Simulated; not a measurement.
The elements of this relaxed trial crystal are hidden behind letters.

```
lattice vectors (Å)
   4.3974    0.0000    0.0000
  -2.1987    3.8083    0.0000
   0.0000    0.0000   10.7671
fractional positions
X 0.3333 0.6667 0.4163
Z 0.0000 0.0000 0.7504
Z 0.6667 0.3333 0.0830
Q 0.0000 0.0000 0.0000
Q 0.3333 0.6667 0.6670
Q 0.6667 0.3333 0.3333
```

Level of theory: DFT PBE, scalar-relativistic, plane waves, PAW. Settings of the last relaxation (6-atom cell): 420 eV, 12×12×4 k points, Gaussian smearing of 0.10 eV, no spin polarisation.

| Quantity | Value |
| --- | --- |
| Space group | P3m1 (No. 156) |
| Conventional cell | a = 4.397 Å, c = 10.767 Å |
| Volume per atom | 30.05 Å³ |
| Density | 4.90 g/cm³ |
| Energy over the elements | −0.17 eV/atom |
| Gap on the 12×12×4 mesh of the 6-atom cell | 0.06 eV by band count, less than the smearing, so the run treats it as a metal |

Energies are uncorrected and count from the elements' standard states at the same level.

Q: X is a p-block element of period 3, Z is a p-block element of period 4 and Q is a p-block element of period 5. Which elements are they?

A: X = Al, Z = Ga, Q = Sb, so the formula is AlGa2Sb3. Density times volume gives a mean mass of 4.90 × 30.05/1.6605 = 88.7 u per atom, and this set has 88.6 u. Al has 4 Sb at 2.69–2.70 Å; Ga on its first site is surrounded by 4 Sb at 2.69 Å; around Sb on its first site lie 4 Ga at 2.69 Å; 3 more sites not described. Other sets within the hints have nearly the same mass, so mass alone doesn't settle it; this one was computed.

Spin–orbit coupling, which can matter for Sb, is left out. A later test with randomly moved atoms came back to the same energy, though modes that don't fit the test's cell weren't probed.

Wall times with 6 atoms in the input, where recorded: PBE single point, 2.6 s; PBE cell relaxation, 32 s. They ran on 4 threads of Arm Neoverse V2. Launch command: `dft run input.yaml --threads 4 --pin off --max-ram 8192MiB --backend cpu --events-out ev --progress --plain --runs-dir out`. The times give a sense of scale, and aren't a controlled comparison. The hosts were shared, and the program was a development build.
